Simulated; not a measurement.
Method: DFT PBE, scalar-relativistic, plane waves, PAW. Cutoff 420 eV, Γ-centred meshes of about 0.25 Å⁻¹ or finer for metals and 0.3 Å⁻¹ for insulators (2π included), Gaussian smearing. No spin polarisation.

All energies are static (0 K, no zero-point motion).

Two relaxed structures of GeW:

A.

```yaml
crystal:
  lattice:
    - [5.00525, 0.00000, 0.00000]
    - [0.00000, 5.00525, 0.00000]
    - [0.00000, 0.00000, 5.00525]
  atoms:
    - { symbol: Ge, position: [0.84694, 0.84694, 0.84694] }
    - { symbol: Ge, position: [0.34695, 0.65306, 0.15305] }
    - { symbol: Ge, position: [0.15305, 0.34695, 0.65306] }
    - { symbol: Ge, position: [0.65306, 0.15305, 0.34695] }
    - { symbol: W, position: [0.13639, 0.13639, 0.13639] }
    - { symbol: W, position: [0.63638, 0.36362, 0.86362] }
    - { symbol: W, position: [0.86362, 0.63638, 0.36362] }
    - { symbol: W, position: [0.36362, 0.86362, 0.63638] }
```

B.

```yaml
crystal:
  lattice:
    - [3.26633, 0.00000, 0.00000]
    - [0.00000, 3.26633, 0.00000]
    - [0.00000, 0.00000, 5.83000]
  atoms:
    - { symbol: Ge, position: [0.50000, 0.00000, 0.36273] }
    - { symbol: Ge, position: [0.00000, 0.50000, 0.63727] }
    - { symbol: W, position: [0.50000, 0.00000, 0.85904] }
    - { symbol: W, position: [0.00000, 0.50000, 0.14096] }
```

Question: Which form is favoured at zero pressure, and by what margin per atom?

Answer: B is lower, by 60 meV/atom. A has the FeSi (B20) type, space group P2_13 (No. 198), 15.7 Å³/atom and no gap on its mesh; B has Ge and W ordered on bcc sites, space group P4/nmm (No. 129), 15.5 Å³/atom and no gap. Counting Ge atoms around W (those within 1.25 times the shortest such distance or 1.15 times the sum of covalent radii, 1.27 where that leaves under three; a plus sign parts nearer from farther groups), A has W 7 and B has W 4+2. Even the lower one lies +0.07 eV/atom against the reference forms of the elements (uncorrected), so neither is stable at this level. Both come from trial cells of a structure search.

Spin–orbit coupling, which can matter for W, is left out. With atoms moved at random, A and B came back.

Wall times, where recorded: PBE cell relaxation (2 runs, 4 to 8 atoms), 40 to 44 s each on one thread; PBE phonon run, 93 s on 3 threads. They ran on Intel Xeon Gold 6455B (Sapphire Rapids). Launch command of the longest: `dft run input.yaml --threads 3 --pin off --max-ram 7680MiB --backend cpu --events-out ev --progress --plain --runs-dir out`. This isn't a like-for-like benchmark. The hosts were shared with other jobs. The program was a development build.
